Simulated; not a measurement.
## Calculated with an electronic-structure code: AuCNO, relaxation

The command:

```bash
dft run input.yaml --threads 2 --pin off --max-ram 3584MiB --backend cpu --events-out ev --progress --plain --runs-dir out
```

Input:

```yaml
crystal:
  lattice:
    - [5.366807, 0.0, 0.0]
    - [0.0, 6.248364, 0.0]
    - [0.0, 0.0, 3.349719]
  atoms:
    - { symbol: "N", position: [0.7865, 0.25, 0.2211] }
    - { symbol: "N", position: [0.2135, 0.75, 0.7789] }
    - { symbol: Au, position: [0.0, 0.0, 0.0] }
    - { symbol: Au, position: [0.0, 0.5, 0.0] }
    - { symbol: O, position: [0.3772, 0.25, 0.4415] }
    - { symbol: O, position: [0.6228, 0.75, 0.5585] }
    - { symbol: C, position: [0.5792, 0.25, 0.3259] }
    - { symbol: C, position: [0.4208, 0.75, 0.6741] }
  symmetry: { tolerance: 0.0003 }
kpoints:
  mp_grid: { grid: [4, 3, 5], shift: [0, 0, 0] }
magnetization:
  spin_polarized: false
scf:
  occupations: { method: fermi_dirac, width: 0.1422 }
  lower_state_search: "off"
hamiltonian:
  pseudopotentials: { kind: paw }
  xc: pbe
basis:
  ecutwfc: 420
  fft_grid_basis: typed
relax:
  max_steps: 80
  f_tol: 0.03
output:
  forces: true
  stress: true
  eigenvalues: true
  bader: true
  populations: true
  elf: true
  write_potential: true
  volumetric_format: npy
  dos:
    e_range: [-12, 8]
    de: 0.05
    projected: { site_lists: { Au: [Au], C: [C], "N": ["N"], O: [O] } }
checkpoint:
  read: saved_state
```

Origin of the cell: a known structure type with other elements, at an estimated volume, so it need not be a known compound.

The saved state is a converged single point of the same cell.

Steps:

```tsv
step	ΔF (meV/atom)	max force component (eV/Å)	SCF iterations	step was
1	0.0	5.018	6	accepted
2	-60.0	0.546	7	accepted
3	-58.6	1.147	7	rejected
4	-66.0	0.506	8	accepted
5	-68.1	0.194	6	accepted
6	-68.6	0.080	6	accepted
7	-68.6	0.017	4	accepted
8	-68.6	0.017	3	accepted
```

Before:

Space group P2_1/m (No. 11); the run's cell has a = 5.367 Å, b = 6.248 Å, c = 3.350 Å, α = 90.00°, β = 90.00°, γ = 90.00°. Shortest distances: C–O 1.15 Å, C–N 1.17 Å, Au–N 2.07 Å, N–O 2.32 Å, Au–O 2.95 Å, Au–C 2.96 Å.

The relaxed structure.

Space group P2_1/m (No. 11); the run's cell has a = 5.367 Å, b = 6.248 Å, c = 3.350 Å, α = 90.00°, β = 90.00°, γ = 90.00°. Shortest distances: C–O 1.18 Å, C–N 1.22 Å, Au–N 2.01 Å, N–O 2.39 Å, Au–C 2.93 Å, Au–O 3.11 Å.

```xyz
8
Lattice="5.3668 0.0000 0.0000 0.0000 6.2484 0.0000 0.0000 0.0000 3.3497" Properties=species:S:1:pos:R:3 pbc="T T T"
N     4.1732    1.5621    0.4406
N     1.1936    4.6863    2.9091
Au    0.0000    0.0000    0.0000
Au    0.0000    3.1242    0.0000
O     2.1148    1.5621    1.6607
O     3.2520    4.6863    1.6890
C     3.1329    1.5621    1.0694
C     2.2339    4.6863    2.2803
```

```
Free energy lowered by  : 68.6 meV/atom
Final pressure          : 7.09 GPa
Relaxation steps listed : 8
```

Caveats: no spin-orbit coupling, though heavy elements are present; the SCF threshold is looser than advised for a stress; the given cell is far from equilibrium, with atoms too close or a volume far off; the relaxation held the start's symmetry, so the end may be a saddle point.

It ran for 76 s on 2 threads of Arm Neoverse V1, on a shared host, peak memory 0.45 GiB, from a saved density.
